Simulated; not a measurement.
**Mg: one input, then a changed one**

The structure comes from a relaxation in the same program, started in the fcc type. Whether it is a known phase or the ground state wasn't checked. The listed cell was then made from it by scaling, straining or moving an atom.

First run: DFT, PBE, all-electron PAW with datasets made for the crystal, scalar-relativistic.

Command: `dft run input.yaml --threads 1 --pin off --max-ram 2048MiB --backend cpu --events-out ev --progress --plain --runs-dir out` The run took about 1.1 s on 1 thread of a shared machine.

```yaml
crystal:
  lattice:
    - [0.0, 2.2154303148, 2.2154303148]
    - [2.2154303148, 0.0, 2.2154303148]
    - [2.2154303148, 2.2154303148, 0.0]
  atoms:
    - { symbol: Mg, position: [0.0, 0.0, 0.0] }
kpoints:
  mp_grid: { grid: [13, 13, 13] }
scf:
  occupations: { method: fermi_dirac, width: 0.08 }
hamiltonian:
  xc: pbe
  pseudopotentials: { kind: all_electron, datasets: crystal }
output:
  forces: true
  stress: true
  eigenvalues: true
  efg: { contact_densities: true }
```

Result: converged; pressure 2.44 GPa; no gap on the k mesh; 5 SCF iterations.

The input is then changed:

```diff
@@ -7,7 +7,7 @@
     - { symbol: Mg, position: [0.0, 0.0, 0.0] }
 kpoints:
-  mp_grid: { grid: [13, 13, 13] }
+  mp_grid: { grid: [4, 4, 4] }
 scf:
-  occupations: { method: fermi_dirac, width: 0.08 }
+  occupations: { method: methfessel_paxton, width: 0.2 }
 hamiltonian:
   xc: pbe
```

Predict the outcome of the changed run.

It converged; energy at zero smearing -153.7 meV/atom from the first run; pressure 2.14 GPa; no gap on the k mesh; 5 SCF iterations.
